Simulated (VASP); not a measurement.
## Results of a VASP single-point calculation on Mg₂Sn (strained antifluorite)

POSCAR

```
Sn Mg
 1.0000000000000000
     0.0000000000000000    3.3799352820999999    3.4137346349000000
     3.3799352820999999    0.0000000000000000    3.4137346349000000
     3.3799352820999999    3.3799352820999999    0.0000000000000000
 Sn  Mg
   1   2
Cartesian
  0.0000000000000000  0.0000000000000000  0.0000000000000000
  1.6899676410500000  1.6899676410500000  1.7068673174500000
  5.0699029231500008  5.0699029231500008  5.1206019523500004
```

| Item | Value |
| --- | --- |
| gap between bands v and c | 0.10 eV |
| least direct gap | 1.91 eV |

Band v is the last that the valence electrons fill when counted band by band, and c is the next. Levels in eV from the top of v:

```csv
point,v−1,v,c,c+1
Γ,0.00,0.00,1.93,2.34
X,-2.24,-2.21,0.10,0.39
K,-3.62,-1.83,0.71,2.99
L,-0.92,-0.85,1.06,2.43
W,-3.84,-2.78,2.96,3.30
```

Question: Which of these levels of theory gave these results?
A. HSE06
B. LDA
C. PBE
D. r²SCAN
E. PBE with spin–orbit coupling
F. PBE0
G. PBEsol

Answer: D.

The INCAR was:

```
NELM = 120
EDIFF = 1E-7
LCHARG = .FALSE.
ISMEAR = -1
ALGO = Normal
METAGGA = R2SCAN
NBANDS = 16
SIGMA = 0.02
ISIF = 2
LWAVE = .FALSE.
LREAL = .FALSE.
ENCUT = 520
NSW = 0
LASPH = .TRUE.
PREC = Accurate
IBRION = -1
```

Timing: the r2SCAN single point behind this (3 atoms in its input) took 96 s of wall time on one MPI rank of Intel Xeon Platinum 8488C. Launch command: `mpirun -np 1 vasp_std`. The host was shared, so the time is rough.
